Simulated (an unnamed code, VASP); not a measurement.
InH in VASP and in the unnamed code

Contents of INCAR:

```
SYSTEM = InH
ALGO = Normal
EDIFF = 1E-7
EDIFFG = -0.01
ENCUT = 600
GGA = PE
IBRION = 2
ISIF = 3
ISMEAR = -1
LASPH = .True.
LCHARG = .False.
LREAL = .False.
LWAVE = .False.
NELM = 100
NSW = 80
PREC = Accurate
SIGMA = 0.1
```

KPOINTS

```
k-points
0
Gamma
  11 11 11
  0 0 0
```

File POSCAR:

```
InH
1.0
    0.0000000000      2.5656440000      2.5656440000
    2.5656440000      0.0000000000      2.5656440000
    2.5656440000      2.5656440000      0.0000000000
In H
1 1
Direct
    0.0000000000      0.0000000000      0.0000000000
    0.5000000000      0.5000000000      0.5000000000
```

Input for the unnamed code:

```yaml
crystal:
  lattice:
    - [0.0, 2.565644, 2.565644]
    - [2.565644, 0.0, 2.565644]
    - [2.565644, 2.565644, 0.0]
  atoms:
    - { symbol: In, position: [0.0, 0.0, 0.0] }
    - { symbol: H, position: [0.5, 0.5, 0.5] }
  symmetry: { tolerance: 0.0003 }
kpoints:
  mp_grid: { grid: [11, 11, 11], shift: [0, 0, 0] }
magnetization:
  spin_polarized: false
scf:
  occupations: { method: fermi_dirac }
  lower_state_search: "off"
hamiltonian:
  pseudopotentials: { kind: paw }
  xc: pbe
basis:
  ecutwfc: 420
  fft_grid_basis: typed
relax:
  max_steps: 60
  cell: { p_target: 0.0 }
output:
  forces: true
  stress: true
  eigenvalues: true
  bader: true
  populations: true
  elf: true
  write_potential: true
  volumetric_format: npy
  dos:
    e_range: [-12, 8]
    de: 0.05
    projected: { site_lists: { H: [H], In: [In] } }
checkpoint:
  read: saved_state
```

The cell was built by a generator and needn't be a form met in nature.

Alike in both runs: task relaxation of cell and atoms; functional PBE; k mesh 11 × 11 × 11; no spin polarisation.

```csv
,VASP,unnamed code
version,VASP 6.6.1,unnamed code
potentials or method,"VASP PAW PBE potentials, release 64 (In_d, H)",PAW plane waves
plane-wave cutoff (eV),600,420
occupations,"fermi-dirac, width 0.1 eV",fermi-dirac
valence electrons in the cell,14,14
```

|  | VASP | unnamed code | unnamed code less VASP |
| --- | --- | --- | --- |
| relaxed volume (Å³/atom) | 15.92 | 15.91 | -0.011 |
| relaxed cell length with the largest relative difference (Å) | 3.558 | 3.557 | -0.0008 |
| energy change over the relaxation (meV/atom) | -5 | -5 | -0.1 |

How long it took:

|  | VASP | unnamed code |
| --- | --- | --- |
| wall time | not given | 10 s |
| run on | 1 core | 2 threads |
| processor | Intel Xeon 6975P-C (Granite Rapids) | Arm Neoverse V1 |
| launch command | `mpirun -np 1 vasp_std > vasp.out` | `dft run input.yaml --threads 2 --pin off --max-ram 3584MiB --backend cpu --events-out ev --progress --plain --runs-dir out` |

Each time is that of a single run on a host shared with other jobs, which can slow it. The unnamed code's time covers its whole relaxation, of 6 steps. The unnamed code was a development build. These times show the scale of the cost.
